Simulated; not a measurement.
# ZrPt: energy above given cell and pressure against volume ratio

Results calculated with an electronic-structure code, not measured. Plane-wave density functional theory, PAW datasets, Gaussian smearing 0.05 eV: equation of state, the given cell scaled in volume with shape and atoms relaxed at each volume.

The cell before it is scaled or strained (space group Pm-3m, No. 221):
```
ZrPt
1.0
      3.3544     0.0000     0.0000
      0.0000     3.3544     0.0000
      0.0000     0.0000     3.3544
Zr Pt
1 1
Direct
  0.00000 0.00000 0.00000
  0.50000 0.50000 0.50000
```

Settings of every row: paw set soft_2; functional PBE; spin treatment none; moment partition spheres; spin axis none; wave cutoff 420 eV; k mesh 10x10x10; symmetry use detected.

Atom hubbard u: 0 on all atoms.

Limits: no spin-orbit coupling, which can matter with elements this heavy.

```
row  volume ratio  V (Å³/atom)  energy above given cell (meV per atom)  pressure (GPa)
  1         0.945       17.834                                   33.17          10.758
  2          0.96       18.117                                   17.05           7.507
  3          0.98       18.494                                    4.09           3.554
  4             1       18.872                                       0           0.002
  5          1.02       19.249                                    3.87          -3.184
  6          1.04       19.627                                   14.86          -6.039
  7          1.07       20.193                                    43.1          -9.766
  8           1.1       20.759                                       ?               ?
```

Question: what energy above given cell and pressure should row 8 give?

Worked fit of energy above given cell. Take u = (V_r/V)^(2/3) − 1 with V_r = 18.872 Å³ an atom, which is twice the finite (Eulerian) strain; such expansions in the strain, on which the Birch-Murnaghan equation of state is built, carry the rest volume and the bulk modulus. The shown rows have u = 0.03844, 0.02759, 0.01358, 0, -0.0131, -0.02581, -0.0441. Least squares give energy above given cell = 0.007 − 2.69 × u + 22322.1 × u² + 5100 × u³ meV per atom; a parabola predicts inner rows, each left out in turn, worse (root mean square 0.1 against 0.018 meV per atom). The rows lie off it by -0.01, 0.02, -0.01, -0.01, 0.01, 0.00, 0.00. Its lowest point lies at u = 0.0001, or V = 18.87 Å³ an atom, and the curvature there gives the bulk modulus with shape and atoms relaxed, B = (4/9)(1 + u)² E″(u)/V = 168 GPa. The withheld row has u = -0.06156, so the fit gives 0.007 − 2.69 × (-0.06156) + 22322.1 × (-0.06156)² + 5100 × (-0.06156)³ = 83.58 meV per atom.

The calculation gave 83.44 meV per atom. The fit lies 0.14 meV per atom (0.17 % of the column's range) above it; its largest miss of a shown row is 0.02 meV per atom. This row lies beyond the range of the fit.

Worked fit of pressure. Take u = (V_r/V)^(2/3) − 1 with V_r = 18.872 Å³ an atom, which is twice the finite (Eulerian) strain; such expansions in the strain, on which the Birch-Murnaghan equation of state is built, carry the rest volume and the bulk modulus. The shown rows have u = 0.03844, 0.02759, 0.01358, 0, -0.0131, -0.02581, -0.0441. Least squares give pressure = 0.0004 + 252.18 × u + 709.56 × u² + 289.6 × u³ GPa; a parabola predicts inner rows, each left out in turn, worse (root mean square 0.0065 against 0.0039 GPa). The rows lie off it by -0.001, 0.003, -0.003, 0.002, -0.002, 0.002, 0.000. The pressure vanishes at u = -0.0000, or V = 18.87 Å³ an atom, and there the bulk modulus with shape and atoms relaxed is B = −V dP/dV = (2/3)(1 + u) dP/du = 168 GPa. The withheld row has u = -0.06156, so the fit gives 0.0004 + 252.18 × (-0.06156) + 709.56 × (-0.06156)² + 289.6 × (-0.06156)³ = -12.902 GPa.

The calculation gave -12.919 GPa. The fit lies 0.017 GPa (0.072 % of the column's range) above it; its largest miss of a shown row is 0.003 GPa. This row lies beyond the range of the fit.

Cost: 8 of the runs behind this (PBE single point; inputs of 2 atoms) took 1.4 to 9.3 s of wall time each (median 1.6 s), on 2 threads of Arm Neoverse V1. Launch command: `dft run input.yaml --threads 2 --pin off --max-ram 2662MiB --backend cpu --events-out ev --progress --plain --runs-dir out`. The hosts were shared, so the times are rough. The program was a development build.
